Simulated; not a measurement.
## 5 guesses for DyAgH2 and where they end

All numbers below come from DFT PBE, scalar-relativistic, plane waves, PAW, and for the lanthanide a 4f-in-core norm-conserving potential. All cells share a 630 eV cutoff and Γ-centred k meshes spaced about 0.3 Å⁻¹ or finer (0.25 for metals, 2π included). No spin polarisation in the final relaxations.

Each guess was relaxed in cell and atoms at zero pressure, within the symmetry of its start. These are static total energies at zero pressure. Coordination counts H atoms around Ag and Dy (those within 1.25 times the shortest such distance or 1.15 times the sum of covalent radii, 1.27 where that leaves under three; a plus sign parts nearer from farther groups; the shortest distance is added where it exceeds 1.18 times the sum of covalent radii).

| guess | made from | start group | V start (Å³/atom) | end group | V end (Å³/atom) | coordination at the end | gap on mesh (eV) | E over the lowest end (meV/atom) |
| --- | --- | --- | --- | --- | --- | --- | --- | --- |
| 1 | LaSb2Au type | P4/nmm | 14.2 | P4/nmm | 13.6 | Dy 5+4, Ag 4+2 from 3.3 Å | 0 | 94 |
| 2 | random cell | Fddd | 17.7 | I4_1/amd | 13.1 | Dy 6, Ag 4 | 0 | 0 |
| 3 | NdInCo2 type | Pmma | 15.5 | Pmma | 12.8 | Dy 1+6, Ag 2+2 | 0 | 48 |
| 4 | YbGa2Pd type | Cmcm | 15.4 | Cmcm | 15.3 | Dy 6, Ag 6+4 from 2.9 Å | 0 | 48 |
| 5 | random cell | P4/mmm | 16.1 | ? | ? | ? | ? | ? |

Guess 5 as it starts:

```xyz
4
Lattice="4.0428 0.0000 0.0000 0.0000 4.0428 0.0000 0.0000 0.0000 3.9342" Properties=species:S:1:pos:R:3 pbc="T T T"
Dy    0.0000    0.0000    0.0000
Ag    2.0214    2.0214    1.9671
H     0.0000    2.0214    1.9671
H     2.0214    0.0000    1.9671
```

Problem. Fill in the missing row: what does this guess relax into, and where does it rank?

Solution. It ends in space group P4/mmm (No. 123), with a = 3.945 Å, c = 3.234 Å, 12.6 Å³/atom and no gap. It lies 117 meV/atom over the lowest end, above guess 1 and so the highest of the set. Counting H atoms around Ag and Dy, this end has Dy 8, Ag 4 and the lowest (guess 2) has Dy 6, Ag 4.

```cif
data_structure
_symmetry_space_group_name_H-M 'P4/mmm'
_symmetry_Int_Tables_number 123
_cell_length_a 3.9447
_cell_length_b 3.9447
_cell_length_c 3.2341
_cell_angle_alpha 90.000
_cell_angle_beta 90.000
_cell_angle_gamma 90.000
_cell_volume 50.32
loop_
_atom_site_label
_atom_site_type_symbol
_atom_site_symmetry_multiplicity
_atom_site_Wyckoff_symbol
_atom_site_fract_x
_atom_site_fract_y
_atom_site_fract_z
_atom_site_occupancy
Dy1 Dy 1 a 0.00000 0.00000 0.00000 1
Ag1 Ag 1 d 0.50000 0.50000 0.50000 1
H1 H 2 e 0.00000 0.50000 0.50000 1
```

Formation energies are uncorrected and refer to the elements' standard structures at the same level (H₂ as a molecule).

Problem. Is the lowest end bound against the elements?

Solution. Yes: its formation energy is −0.33 eV/atom. Whether it is stable depends on the other phases of the system, which aren't compared here.

For metals, differences of a few meV/atom aren't resolved. With hydrogen, zero-point motion can shift formation energies by some tens of meV/atom. With atoms moved at random, I4_1/amd and Pmma came back. Without a clear test, and held by symmetry: Cmcm, P4/nmm and P4/mmm. A lower structure may well exist outside this small set. Some types were kept out of the candidates beforehand, so the set may lack a known form.

The lanthanide is trivalent by construction, without f bands, f moments or other valences. The reference runs of the other elements, and any phases without the lanthanide, used 420 eV, which shifts energies against them by under 10 meV/atom. The lanthanide's reference is the lowest of its hcp, dhcp and fcc cells.

Cost: 10 of the runs behind this (PBE cell relaxation; inputs of 4 to 8 atoms) took 18 s to 5.6 min of wall time each (median 1.9 min), on one thread of Arm Neoverse V2. Launch command: `dft run input.yaml --threads 1 --pin off --max-ram 2816MiB --backend cpu --events-out ev --progress --plain --runs-dir out`. The hosts were shared, and the program was a development build.
